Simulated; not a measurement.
# Cu: one input, then a changed one

The structure comes from a relaxation in the same program, started in the bcc type. Whether it is a known phase or the ground state wasn't checked. The listed cell was then made from it by scaling, straining or moving an atom.

First run: DFT, PBE, all-electron LAPW, scalar-relativistic.

Command: `dft run input.yaml --threads 1 --pin off --max-ram 2048MiB --backend cpu --events-out ev --progress --plain --runs-dir out` The run took 10 s on 1 thread of Intel(R) Xeon(R) Platinum 8488C (Sapphire Rapids), on a shared host, peak memory 0.42 GiB.

```yaml
crystal:
  lattice:
    - [-1.4134162538, 1.4134162538, 1.4134162538]
    - [1.4134162538, -1.4134162538, 1.4134162538]
    - [1.4134162538, 1.4134162538, -1.4134162538]
  atoms:
    - { symbol: Cu, position: [0.0, 0.0, 0.0] }
kpoints:
  mp_grid: { grid: [16, 16, 16] }
scf:
  occupations: { method: fermi_dirac, width: 0.08 }
hamiltonian:
  xc: pbe
  pseudopotentials: { kind: all_electron, lapw: { basis_error: 0.00025 } }
output:
  forces: true
  stress: true
  eigenvalues: true
```

Result: converged; pressure 9.88 GPa; 7 SCF iterations.

The input is then changed:

```diff
@@ -10,7 +10,9 @@
 scf:
   occupations: { method: fermi_dirac, width: 0.08 }
+  mixing: { preconditioner: resta }
 hamiltonian:
-  xc: pbe
+  xc: r2scan
   pseudopotentials: { kind: all_electron, lapw: { basis_error: 0.00025 } }
+  dispersion: d4
 output:
   forces: true
```

Question: What does the second run give?

Answer: It converged; pressure 0.25 GPa; 7 SCF iterations.
